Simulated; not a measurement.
A relaxation computed with an electronic-structure code, from input to last step.

```yaml
crystal:
  lattice:
    - [0.0, 2.8548778307, 2.8548778307]
    - [2.8548778307, 0.0, 2.8548778307]
    - [2.8548778307, 2.8548778307, 0.0]
  atoms:
    - { symbol: P, position: [0.5, 0.5, 0.5] }
    - { symbol: As, position: [0.0, 0.0, 0.0] }
basis:
  ecutwfc: 420
kpoints:
  mp_grid: { grid: [6, 6, 6] }
hamiltonian:
  xc: pbe
scf:
  occupations: { method: gaussian, width: 0.1 }
  lower_state_search: "off"
output:
  forces: true
  stress: true
  eigenvalues: true
relax:
  adjacent_minimum: "off"
  f_tol: 0.04
  max_steps: 70
  cell: { stress_tol: 0.4 }
```

```bash
dft run input.yaml --threads 1 --pin off --max-ram 2560MiB --backend cpu --events-out ev --progress --plain --runs-dir out
```

Theory: DFT PBE, scalar-relativistic, plane waves, PAW.

Of 5 frames 5 are shown, positions in Å and forces in eV/Å; the SCF threshold varies from step to step. Steps run on the plane waves of an earlier cell, with a Pulay correction in the pressure. The basis is chosen afresh for the last frame, the zero of the energies, and at times for earlier ones too; energy and pressure step there, also at an unchanged geometry.

```xyz
2
Lattice="0.0000 2.8549 2.8549 2.8549 0.0000 2.8549 2.8549 2.8549 0.0000" Properties=species:S:1:pos:R:3:forces:R:3 pbc="T T T" step=1 free_energy_over_end_meV_per_atom=284.30 pressure_GPa=-13.16
P     2.8549    2.8549    2.8549    0.0000    0.0000    0.0000
As    0.0000    0.0000    0.0000    0.0000    0.0000    0.0000
2
Lattice="0.0000 2.7157 2.7157 2.7157 0.0000 2.7157 2.7157 2.7157 0.0000" Properties=species:S:1:pos:R:3:forces:R:3 pbc="T T T" step=2 free_energy_over_end_meV_per_atom=60.69 pressure_GPa=-8.10
P     2.7157    2.7157    2.7157    0.0000    0.0000    0.0000
As    0.0000    0.0000    0.0000    0.0000    0.0000    0.0000
2
Lattice="0.0000 2.5789 2.5789 2.5789 0.0000 2.5789 2.5789 2.5789 0.0000" Properties=species:S:1:pos:R:3:forces:R:3 pbc="T T T" step=3 free_energy_over_end_meV_per_atom=6.83 pressure_GPa=3.47
P     2.5789    2.5789    2.5789    0.0000    0.0000    0.0000
As    0.0000    0.0000    0.0000    0.0000    0.0000    0.0000
2
Lattice="0.0000 2.6154 2.6154 2.6154 0.0000 2.6154 2.6154 2.6154 0.0000" Properties=species:S:1:pos:R:3:forces:R:3 pbc="T T T" step=4 free_energy_over_end_meV_per_atom=-0.43 pressure_GPa=-0.19
P     2.6154    2.6154    2.6154    0.0000    0.0000    0.0000
As    0.0000    0.0000    0.0000    0.0000    0.0000    0.0000
2
Lattice="0.0000 2.6154 2.6154 2.6154 0.0000 2.6154 2.6154 2.6154 0.0000" Properties=species:S:1:pos:R:3:forces:R:3 pbc="T T T" step=5 free_energy_over_end_meV_per_atom=0.00 pressure_GPa=-0.19
P     2.6154    2.6154    2.6154    0.0000    0.0000    0.0000
As    0.0000    0.0000    0.0000    0.0000    0.0000    0.0000
```

The start puts this composition into another compound's structure type, which needn't suit it. At the end the space group is Fm-3m (tolerance 0.05 Å).

Time: 9.2 s on 1 thread of Arm Neoverse N1, on a shared host, peak memory 0.29 GiB.

The k mesh is coarse.